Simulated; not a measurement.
Theory: DFT PBE, scalar-relativistic, plane waves, PAW. All cells share a 420 eV cutoff and Γ-centred k meshes spaced at most about 0.3 Å⁻¹ (about 0.25 or finer for metals, 2π included). Spin is collinear in cells that carry moments; the others ran without spin or lost their moments.

These are static total energies at zero pressure.

Two relaxed structures of ZrCrAu2O3:

A. (no moments)

```
Zr Cr Au O
1.0
     3.82844    0.00000    0.00000
     0.00000    3.82844    0.00000
     0.00000    0.00000    7.93240
Zr Cr Au O
1 1 2 3
Direct
  0.50000 0.50000 0.64996
  0.00000 0.00000 0.42126
  0.00000 0.50000 0.17167
  0.50000 0.00000 0.17167
  0.00000 0.50000 0.53871
  0.50000 0.00000 0.53871
  0.50000 0.50000 0.87894
```

B. (parallel moments up to 2.8 μB)

```
Zr Cr Au O
1.0
     3.86655    0.00000    0.00000
     0.00000    3.86655    0.00000
     0.00000    0.00000    8.07260
Zr Cr Au O
1 1 2 3
Direct
  0.50000 0.50000 0.65043
  0.00000 0.00000 0.43513
  0.00000 0.50000 0.16408
  0.50000 0.00000 0.16408
  0.00000 0.50000 0.54146
  0.50000 0.00000 0.54146
  0.50000 0.50000 0.87425
```

Problem. Which magnetic state is lower, and by how much?

Solution. B is lower, by 197 meV/atom. The two are one arrangement of atoms in two magnetic states, so this is the energy between those states, with the strain that each brings. A has space group P4mm (No. 99), 16.6 Å³/atom and no gap on its mesh; B has space group P4mm (No. 99), 17.2 Å³/atom and no gap. The lower one is the more open, so pressure narrows the difference. In A, Zr has 1 O at 1.82 Å, 4 O at 2.11 Å and 4 Cr at 3.26 Å; around Cr lie 4 O at 2.13 Å, 4 Au at 2.75 Å and 4 Zr at 3.26 Å; Au is surrounded by 4 Au at 2.71 Å, 2 Cr at 2.75 Å and 3 O at 2.91–3.01 Å; O on a site of symmetry 2mm is surrounded by 2 Zr at 2.11 Å, 2 Cr at 2.13 Å, 4 O at 2.71 Å and 1 Au at 2.91 Å; 1 more site not described. In B, Zr has 1 O at 1.81 Å, 4 O at 2.12 Å and 4 Cr at 3.24 Å; around Cr lie 4 O at 2.12 Å, 4 Au at 2.92 Å and 4 Zr at 3.24 Å; Au is surrounded by 4 Au at 2.73 Å, 2 Cr at 2.92 Å and 3 O at 3.04–3.05 Å; O on a site of symmetry 2mm is surrounded by 2 Cr at 2.12 Å, 2 Zr at 2.12 Å, 4 O at 2.73 Å and 1 Au at 3.05 Å; 1 more site not described. Both come from invented guesses. The lowest form computed isn't among them: it has space group Cm (No. 8), 17.7 Å³/atom and lies 34 meV/atom below the best shown.

No dispersion correction is applied, so the spacing and binding between layers, chains or molecules are poorly described (P4mm at 16.6 Å³/atom, P4mm at 17.2 Å³/atom), and this can change margins and order among such cells. Spin–orbit coupling, which can matter for Au, is left out. No Hubbard U is applied to the 3d shell of Cr. The magnetic state reached may not be the lowest.
